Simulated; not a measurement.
Structure search for SnGe2O3

Level of theory: DFT PBE, scalar-relativistic, plane waves, PAW. All cells share a 420 eV cutoff and Γ-centred k meshes spaced at most about 0.3 Å⁻¹ (2π included). No spin polarisation.

Formation energies are uncorrected and refer to the elements' standard structures at the same level (O₂ as a molecule). The references include grey tin.

Temperature and zero-point effects are left out. The comparison covers the computed candidates alone. No dispersion correction is applied, so the spacing and binding between layers, chains or molecules are poorly described (P4/nmm at 16.3 Å³/atom, P4mm, P4/nmm at 16.5 Å³/atom), and this can change margins and order among such cells. Kohn–Sham gaps at this level usually fall short of measured ones.

Invented guesses were relaxed alike, and ends that match in structure were merged. ΔE counts from the first row. Coordination counts O atoms around Ge and Sn (those within 1.25 times the shortest such distance or 1.15 times the sum of covalent radii). The ends were matched against large subsets of the Crystallography Open Database and the Materials Project, so a missing match doesn't prove that a structure is unreported.

```csv
#,reached from,type and space group,atoms,Å³/atom,coordination,ΔE (meV/atom),gap on mesh (eV),in databases
1,Ge/Sn ordered on a cell of SnO,P4/nmm (No. 129),12,16.3,"Sn 4, Ge 4",0,1.13,no match
2,Ge/Sn ordered on a cell of SnO,P4mm (No. 99),12,16.3,"Sn 4, Ge 4",0,1.09,no match
3,Ge/Sn ordered on a cell of SnO,P4/nmm (No. 129),12,16.5,"Sn 4, Ge 4",5,0.82,no match
```

The first two are tied within the noise. The first: Space group P4/nmm (No. 129), tetragonal, a = 3.711 Å, c = 14.222 Å. Sn has 4 O at 2.22 Å; Ge on its first site is surrounded by 4 O at 2.12 Å; Ge on its second site has 4 O at 2.11 Å; O on a site of symmetry 2mm has 2 Ge at 2.12 Å, 2 Sn at 2.22 Å and 4 O at 2.62 Å; around O on a site of symmetry -4m2 lie 4 Ge at 2.11 Å and 4 O at 2.62 Å. Its energy over the elements is −1.107 eV/atom. Whether it is stable depends on the other phases of the system, which aren't compared here. An observed structure of this formula, if there is one, may be missing.

Space group P4/nmm:1 (No. 129). a = 3.711 Å, b = 3.711 Å, c = 14.222 Å, α = 90.00°, β = 90.00°, γ = 90.00°
```json
{"atom": "Sn", "site": "2c", "symmetry": "4mm", "x": "0.5000", "y": "0.0000", "z": "0.2475"}
{"atom": "Ge", "site": "2c", "symmetry": "4mm", "x": "0.5000", "y": "0.0000", "z": "0.9095"}
{"atom": "Ge", "site": "2c", "symmetry": "4mm", "x": "0.5000", "y": "0.0000", "z": "0.5704"}
{"atom": "O", "site": "4f", "symmetry": "2mm.", "x": "0.0000", "y": "0.0000", "z": "0.8379"}
{"atom": "O", "site": "2b", "symmetry": "-4m2", "x": "0.0000", "y": "0.0000", "z": "0.5000"}
```

The second: Space group P4mm (No. 99), tetragonal, a = 3.710 Å, c = 14.216 Å. Around Sn on its first site lie 4 O at 2.22 Å; around Sn on its second site lie 4 O at 2.22 Å; around Ge on its first site lie 4 O at 2.12 Å; O on its first site has 2 Ge at 2.11 Å, 2 Sn at 2.22 Å and 4 O at 2.62 Å; 5 more sites not described. Counting O atoms around Ge and Sn, the first and the second both have Sn 4, Ge 4. Cells relaxed within their symmetry can be saddle points.
